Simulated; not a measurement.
## Relaxing antimony (omega (AlB2-type))

Level of theory: DFT, RPBE, plane waves (420 eV) with PAW, scalar-relativistic. (PAW data from PBE, frozen cores regenerated.)

k-point mesh 7×7×10, Fermi-Dirac smearing 0.1 eV, no spin polarisation. Cell and atoms relax.

Starting structure:

```yaml
crystal:
  lattice:
    - [5.3555937617, 0.0, 0.0]
    - [-2.6777968808, 4.63808025, 0.0]
    - [0.0, 0.0, 3.2829789759]
  atoms:
    - { symbol: Sb, position: [0.0, 0.0, 0.0] }
    - { symbol: Sb, position: [0.3333333333, 0.6666666667, 0.5] }
    - { symbol: Sb, position: [0.6666666667, 0.3333333333, 0.5] }
hamiltonian:
  xc: rpbe
  pseudopotentials:
    kind: paw
    paw:
      Sb: "pseudopotentials/Sb.paw"
basis:
  ecutwfc: 420
  fft_grid_basis: typed
kpoints:
  mp_grid: { grid: [7, 7, 10], shift: [0, 0, 0] }
magnetization:
  spin_polarized: false
scf:
  occupations: { method: fermi_dirac, width: 0.1 }
relax:
  max_steps: 60
  f_tol: 0.01
  cell: {}
```

Problem. What cell does the relaxation end in?

Solution. P6/mmm with a = 5.475 Å, c = 3.265 Å (c/a = 0.596); 28.26 Å³ per atom against 27.18 at the start (4.0 %).

Problem. How much energy does the relaxation gain?

Solution. 10.2 meV per atom.

Path of the relaxation (the plane waves are chosen anew near the end, which can shift the energy a little):

```
step  E − E(final) (meV/atom)  V (Å³/atom)  P (GPa)  max force (eV/Å)
   0                    10.18       27.183     2.32             0.000
   1                     2.37       28.762    -0.89             0.000
   2                     0.47       28.359    -0.16             0.000
   3                     0.22       28.258     0.04             0.000
   4                     0.00       28.258     0.03             0.000
```

The RPBE relaxation behind this (3 atoms in its input) needed 12 s (wall time) on 2 threads (processor not recorded). The program was a development build.
